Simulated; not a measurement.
# Screening candidate structures of AlCu6

Computed with DFT PBE, scalar-relativistic, plane waves, PAW. The screen uses 420 eV, coarse Γ-centred meshes (up to 0.6 Å⁻¹ on the start cell), Gaussian smearing of 0.2 eV, tolerances of 0.08 eV/Å and 0.8 GPa and 16 steps at most, with the symmetry of each start kept. No spin polarisation. Energies are free energies per atom, good to about 0.1 eV/atom between metallic cells, end volumes are rough, and groups of ends are read at 0.1 Å.

The candidates are structure types from databases with the species swapped, cells proposed by chemical analogy and random cells on Wyckoff sites, with guessed sizes.

```
 #                     made from                  sites  V start (Å³/atom)
 1         random sites (P4/mmm)       Al 1b; Cu 4n, 2e               13.8
 2            ReF6 cell (I4/mmm)       Al 2a; Cu 4e, 8i               17.6
 3             CeB6 cell (Pm-3m)           Al 1b; Cu 6e               12.1
 4     proposed by analogy (R-3)          Al 3a; Cu 18f               12.6
 5         random sites (P6/mmm)           Al 1a; Cu 6m               15.1
 6          random sites (Im-3m)          Al 2a; Cu 12e               13.7
 7         random sites (I4/mmm)       Al 2a; Cu 8i, 4d               15.7
 8         random sites (P4/mmm)       Al 1b; Cu 4l, 2e               16.1
 9         random sites (P6/mmm)       Al 1a; Cu 3f, 3g               15.0
10            Zn6Mo cell (Fm-3m)          Al 4a; Cu 24d               13.8
11          random sites (Pm-3m)       Al 1b; Cu 3c, 3d               13.6
12         random sites (I4/mmm)       Al 2b; Cu 8h, 4d               14.7
13         random sites (P4/mmm)       Al 1b; Cu 4i, 2g               14.0
14           random sites (P4mm)       Al 1b; Cu 4d, 2c               15.9
15          random sites (Fm-3m)          Al 4b; Cu 24e               13.9
16          random sites (Fm-3m)          Al 4a; Cu 24e               14.5
17          random sites (Fm-3m)          Al 4b; Cu 24d               13.0
18         random sites (P6/mmm)           Al 1b; Cu 6j               13.3
19           random sites (P4mm)       Al 1a; Cu 4f, 2c               14.5
20            LiC6 cell (P6/mmm)           Al 1a; Cu 6k               10.7
21         random sites (P6/mmm)           Al 1a; Cu 6j               16.1
22         random sites (P6/mmm)       Al 1b; Cu 3g, 3f               15.4
23          random sites (F-43m)          Al 4c; Cu 24f               12.8
24         random sites (P6/mmm)           Al 1b; Cu 6l               15.5
25             CaB6 cell (Pm-3m)           Al 1a; Cu 6f               13.3
26          random sites (F-43m)  Al 4d; Cu 16e, 4b, 4a               12.6
27  proposed by analogy (P6_3/m)       Al 2c; Cu 6h, 6h               12.6
```

Task: What does the screen give?

Result: The lowest end has space group P6_3/m (No. 176) and 12.2 Å³/atom; only candidate 27 reaches it. The lowest start before relaxing, candidate 27, is that one. 1 other end lies within 0.1 eV/atom of it, so the top isn't resolved yet.

| # | E start (eV/atom) | E end (eV/atom) | end group | V end (Å³/atom) | finished | same end as |
| --- | --- | --- | --- | --- | --- | --- |
| 27 | 0.00 | 0.00 | P6_3/m | 12.2 | yes | - |
| 4 | 0.03 | 0.02 | R-3 | 12.3 | yes | - |
| 17 | 0.14 | 0.13 | Fm-3m | 13.4 | yes | - |
| 10 | 0.14 | 0.13 | Fm-3m | 13.4 | yes | 17 |
| 23 | 0.81 | 0.13 | Fm-3m | 13.5 | yes | 17 |
| 14 | 0.69 | 0.15 | P4/mmm | 13.4 | yes | - |
| 12 | 0.37 | 0.19 | I4/mmm | 13.0 | yes | - |
| 24 | 2.23 | 0.29 | P6/mmm | 13.6 | yes | - |
| 9 | 0.68 | 0.37 | P6/mmm | 14.5 | yes | - |
| 22 | 0.51 | 0.37 | P6/mmm | 14.5 | yes | 9 |
| 18 | 2.64 | 0.50 | P6/mmm | 15.7 | yes | - |
| 8 | 0.83 | 0.55 | P4/mmm | 19.4 | yes | - |
| 13 | 3.41 | 0.59 | P4/mmm | 17.7 | yes | - |
| 11 | 0.69 | 0.60 | Pm-3m | 15.5 | yes | - |
| 5 | 4.97 | 0.64 | P6/mmm | 11.7 | stopped early | - |
| 21 | 4.07 | 0.65 | P6/mmm | 15.6 | stopped early | - |
| 20 | 9.68 | 0.75 | P6/mmm | 13.9 | stopped early | - |
| 19 | 2.67 | 0.78 | P4/mmm | 17.8 | yes | - |
| 16 | 1.50 | 0.80 | Fm-3m | 19.0 | yes | - |
| 15 | 1.83 | 0.80 | Fm-3m | 18.9 | yes | 16 |
| 1 | 1.67 | 0.81 | P4/mmm | 18.0 | yes | - |
| 26 | 2.22 | 1.11 | F-43m | 19.8 | yes | - |
| 7 | 3.30 | 1.13 | I4/mmm | 29.3 | yes | - |
| 25 | 3.83 | 1.19 | Pm-3m | 25.6 | yes | - |
| 3 | 4.86 | 1.19 | Pm-3m | 25.6 | yes | 25 |
| 6 | 2.37 | 1.32 | Im-3m | 22.3 | yes | - |
| 2 | 2.53 | 1.32 | Im-3m | 21.9 | yes | 6 |

Energies count from the lowest end; groups are read at 0.1 Å. Cells stopped early, at the step cap or the time limit, are upper bounds. Ends are matched loosely, so a merged end can be a slightly distorted copy, and ends listed apart can be strained forms of one structure.

The runs shown took about 15 CPU minutes on Intel(R) Xeon(R) 6975P-C (Granite Rapids), a shared host. Some candidate types were left out of the draw beforehand, so a known form may be missing.
